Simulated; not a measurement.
# Structure relaxation of CsBr3

Computed with DFT PBE, scalar-relativistic, plane waves, PAW. Cutoff 420 eV, Γ-centred k mesh, Gaussian smearing, no spin polarisation in the final step.

A relaxed cell is given with its space group left out.

```
Cs Br
1.0
     6.84560    0.00000    0.00000
    -3.42280    5.92847    0.00000
     0.00000    0.00000    7.71035
Cs Br
2 6
Cartesian
  0.0000 3.9523 1.9276
  3.4228 1.9762 5.7828
  3.4228 3.8990 1.9276
  -1.6652 4.9137 5.7828
  1.7576 1.0147 1.9276
  0.0000 2.0295 5.7828
  5.0880 1.0147 1.9276
  1.6652 4.9137 5.7828
```

The zero of energy is the elements' standard structures at the same level; no fitted shifts are applied.

(1) What space group does it have?

(2) How far does it lie from the elements in energy?

(3) Is it a metal?

## Answers

(1) P6_3/mmc (No. 194). Conventional cell: a = 6.846 Å, c = 7.710 Å. Cs is coordinated by 6 Br at 3.42 Å and 6 Br at 4.31 Å; around Br lie 4 Br at 3.33–3.52 Å, 2 Cs at 3.42 Å, 2 Cs at 4.31 Å and 4 Br at 4.36 Å.

(2) -0.61 eV/atom.

(3) Yes, bands cross the Fermi level on the 6×6×6 mesh.

The final run used a 6×6×6 mesh on its 8-atom cell and 0.10 eV smearing. For metals, differences of a few meV/atom aren't resolved. The cell came from a trial start, so CsBr3 may not exist in this structure.

Cost: 2 runs of about 5.2 core-minutes in all, on Arm Neoverse V1 (shared hosts).